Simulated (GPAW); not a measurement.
TiSe:

```
CELL_PARAMETERS angstrom
3.20359 0.00000 0.00000
0.00000 3.20359 0.00000
0.00000 0.00000 3.20359
ATOMIC_POSITIONS crystal
Ti 0.00000 0.00000 0.00000
Se 0.50000 0.50000 0.50000
```

The cell was built by a generator and needn't be a form met in nature.

| Item | Value |
| --- | --- |
| Program | GPAW 26.7.0 |
| Task | relaxation of cell and atoms |
| Functional | PBEsol |
| Potentials or basis | PAW data sets generated in the run's folder for this functional |
| Cutoff | 600 eV |
| Basis | pw |
| k mesh | 7 × 7 × 7 |
| Occupations | fermi-dirac, width 0.05 eV |
| Spin | no spin polarisation |

At the start: pressure -5.4 GPa; volume 16.44 Å³/atom.

Where does the relaxation end?

Over 4 steps the energy falls by 10.5 meV/atom and the volume is 15.72 Å³/atom (-4.4 %); space group Pm-3m (No. 221, to 0.05 Å).

Step by step:
```tsv
step	energy change (eV)	largest force (eV/Å)	pressure (GPa)	volume (Å³)
1	0.0000	0.0000	-5.42	32.88
2	-0.0104	0.0000	-4.08	32.49
3	-0.0206	0.0000	0.26	31.38
4	-0.0210	0.0000	-0.01	31.44
```

Final structure:
```yaml
crystal:
  lattice:
    - [3.15629, 0.00000, 0.00000]
    - [0.00000, 3.15629, 0.00000]
    - [0.00000, 0.00000, 3.15629]
  atoms:
    - { symbol: Ti, position: [0.00000, 0.00000, 0.00000] }
    - { symbol: Se, position: [0.50000, 0.50000, 0.50000] }
```

Caveat: the real-space grid changes only in steps as the cell moves.

Time and hardware: the PBEsol cell relaxation behind this (2 atoms in its input) needed 12 s of wall time on one thread of AMD EPYC 9R45 (Zen 5). The host was shared with other jobs.
